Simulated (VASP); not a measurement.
The system is ZrBr3.

```
Zr Br
1.0
     6.65000    0.00000    0.00000
    -3.32500    5.75907    0.00000
     0.00000    0.00000    6.10000
Zr Br
2 6
Direct
  0.66667 0.33333 0.00000
  0.33333 0.66667 0.00000
  0.00000 0.65995 0.76200
  0.34005 0.00000 0.23800
  0.65995 0.65995 0.23800
  0.65995 0.00000 0.76200
  0.00000 0.34005 0.23800
  0.34005 0.34005 0.76200
```

The cell was built by a generator and needn't be a form met in nature.

| Quantity | Value |
| --- | --- |
| Program | VASP 6.6.1 |
| Task | relaxation of cell and atoms |
| Functional | PBE |
| Potentials or basis | VASP PAW PBE potentials, release 64 (Zr_sv, Br) |
| Cutoff | 520 eV |
| k mesh | 3 × 3 × 3 |
| Occupations | gaussian, width 0.15 eV |
| Spin | no spin polarisation |

At the start: pressure 4.8 GPa; volume 29.20 Å³/atom.

Q: How do energy, volume and symmetry change on relaxing?

A: Over 12 steps the energy falls by 72.6 meV/atom and the volume is 32.19 Å³/atom (+10.2 %); space group P-31m (No. 162, to 0.05 Å).

Step by step:
| step | energy change (eV) | largest force (eV/Å) | pressure (GPa) | volume (Å³) |
| --- | --- | --- | --- | --- |
| 1 | 0.0000 | 1.0887 | 4.81 | 233.62 |
| 2 | -0.2451 | 0.5159 | -2.98 | 264.44 |
| 3 | -0.3869 | 0.0551 | -0.53 | 252.01 |
| 4 | -0.4598 | 0.0193 | -0.46 | 250.72 |
| 5 | -0.5342 | 0.1915 | -0.17 | 246.20 |
| 6 | -0.5386 | 0.1503 | -0.26 | 247.23 |
| 7 | -0.5427 | 0.0900 | 0.47 | 244.78 |
| 8 | -0.5434 | 0.0848 | 0.33 | 245.41 |
| 9 | -0.5496 | 0.0784 | 0.32 | 246.19 |
| 10 | -0.5640 | 0.0550 | 0.35 | 248.53 |
| 11 | -0.5756 | 0.1007 | 0.50 | 253.19 |
| 12 | -0.5811 | 0.0643 | -0.24 | 257.54 |

Final structure:
```
Zr Br
1.0
     6.53100    0.00000    0.00000
    -3.26550    5.65601    0.00000
     0.00000    0.00000    6.97208
Zr Br
2 6
Cartesian
  3.2655 1.8853 0.0000
  0.0000 3.7707 0.0000
  -2.1851 3.7847 5.3633
  2.1608 0.0000 1.6088
  2.1851 3.7847 1.6088
  4.3702 0.0000 5.3633
  5.4506 1.8713 1.6088
  1.0804 1.8713 5.3633
```

Caveat: the k mesh is coarse (spacing up to 0.36 Å⁻¹), so the values aren't converged; this functional lacks dispersion, which binds the layers, so the pressure and a relaxed spacing across them are unreliable.

Cost: the PBE cell relaxation behind this (8 atoms in its input) needed 6.9 min of wall time on one MPI rank of Intel Xeon Platinum 8259CL (Skylake/Cascade Lake). Command: `mpirun -np 1 vasp_std > vasp.out`. The host was shared with other jobs, which can slow a run.
